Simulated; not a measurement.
Computed with DFT PBE, scalar-relativistic, plane waves, PAW. Cutoff 420 eV, Γ-centred meshes of about 0.25 Å⁻¹ or finer for metals and 0.3 Å⁻¹ for insulators (2π included), Gaussian smearing. No spin polarisation.

A search over trial structures of HfHCl3 gave this relaxed cell.

```yaml
crystal:
  lattice:
    - [7.39068, 0.00000, 0.00000]
    - [0.00000, 8.26446, 0.00000]
    - [-1.80279, 0.00000, 5.82948]
  atoms:
    - { symbol: Hf, position: [0.98450, 0.88859, 0.75246] }
    - { symbol: Hf, position: [0.98450, 0.11141, 0.25246] }
    - { symbol: H, position: [0.06812, 0.93448, 0.07822] }
    - { symbol: H, position: [0.06812, 0.06552, 0.57822] }
    - { symbol: Cl, position: [0.29027, 0.79673, 0.79743] }
    - { symbol: Cl, position: [0.82155, 0.65552, 0.79531] }
    - { symbol: Cl, position: [0.78556, 0.88159, 0.32658] }
    - { symbol: Cl, position: [0.29027, 0.20327, 0.29743] }
    - { symbol: Cl, position: [0.82155, 0.34448, 0.29531] }
    - { symbol: Cl, position: [0.78556, 0.11841, 0.82658] }
```

Question: Is this structure dynamically stable?

Answer: As far as tested, yes. The phonons at Γ show no imaginary mode. After random moves of the atoms it relaxes back. Other q points weren't tested. The optical modes at Γ run from 6 to 1651 cm⁻¹ without the long-range field that lifts LO modes in polar insulators. Hf has 2 H at 1.94–2.01 Å, 2 Cl at 2.32–2.33 Å and 2 Cl at 2.52–2.58 Å; H has 2 Hf at 1.94–2.01 Å, 1 Cl at 2.67 Å, 3 Cl at 2.85–2.95 Å and 1 Cl at 3.12 Å; Cl on its first site is surrounded by 1 Hf at 2.32 Å and 2 H at 2.85–2.93 Å; Cl on its second site has 1 Hf at 2.33 Å; 1 more site not described.

Weakly bound directions are ill-defined at this level, which has no dispersion term. These runs have no spin–orbit coupling, which can matter for Hf.

Wall-clock times, where recorded: PBE cell relaxation (10 atoms), 66 s on one thread; PBE phonon run, 8.7 min on 3 threads. They ran on Intel Xeon 6975P-C (Granite Rapids). Launch command of the longer: `dft run input.yaml --threads 3 --pin off --max-ram 7680MiB --backend cpu --events-out ev --progress --plain --runs-dir out`. This isn't a like-for-like benchmark. The hosts were shared, so the times are rough. The program was a development build.
